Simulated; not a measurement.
Wanted: the native input for a run.

```
Task                : relaxation of cell and atoms
Functional          : BLYP
Dispersion          : D3(BJ)
Potentials or basis : built-in PAW
Cutoff              : 420 eV (not typed: the program's choice for these potentials)
k mesh              : 7 × 7 × 10
Occupations         : fermi-dirac, width 0.05 eV
Spin                : no spin polarisation
```

Crystal: MgSe.

```
Mg Se
1.0
     4.49026    0.00000    0.00000
    -2.24513    3.88868    0.00000
     0.00000    0.00000    2.75881
Mg Se
1 1
Direct
  0.00000 0.00000 0.00000
  0.66667 0.33333 0.50000
```

The cell was built by a generator and needn't be a form met in nature.

One way to write it, as run:

input.yaml

```yaml
crystal:
  lattice:
    - [4.49025951, 0.0, 0.0]
    - [-2.24512975, 3.8886788, 0.0]
    - [0.0, 0.0, 2.7588116]
  atoms:
    - { symbol: Mg, position: [0.0, 0.0, 0.0] }
    - { symbol: Se, position: [0.66666667, 0.33333333, 0.5] }
hamiltonian:
  xc: blyp
  pseudopotentials: { kind: paw }
  dispersion: d3bj
kpoints:
  mp_grid: { grid: [7, 7, 10] }
scf:
  occupations: { method: fermi_dirac, width: 0.05 }
output:
  forces: true
  stress: true
  eigenvalues: true
relax:
  f_tol: 0.01
  max_steps: 40
  cell: { stress_tol: 0.05 }
```

Potentials or basis: built-in PAW.

Run with:

```sh
$ dft run input.yaml --threads 2 --pin off --max-ram 5632MiB --backend cpu --events-out ev --progress --plain --runs-dir out
```

It gave:

```json
{
  "Relaxed volume": "20.44 Å³/atom",
  "Relaxed cell": "a = 3.712 Å, b = 3.712 Å, c = 3.425 Å, α = 90.00°, β = 90.00°, γ = 120.00°",
  "Space group after relaxing (to 0.05 Å)": "P-6m2 (No. 187)",
  "Energy gained by relaxing": "769.5 meV/atom",
  "Ionic steps": "13",
  "Pressure after relaxing": "0.0 GPa",
  "Band gap on the k mesh": "0.79 eV, indirect (least direct gap 1.76 eV)"
}
```

Caveat: the volume moved by over 15 %; odd divisions of the mesh miss points on the zone boundary, where band edges often lie, so the gap on the mesh can be too wide; the plane-wave basis is chosen anew once the cell has moved, so the energies of steps on either side of that aren't comparable; the PAW data sets come from PBE, with cores solved anew for the run's functional, which leaves a small shift of forces and pressure.

Run time: 27 s on 2 threads of Arm Neoverse V2 (shared host), peak memory 0.34 GiB.
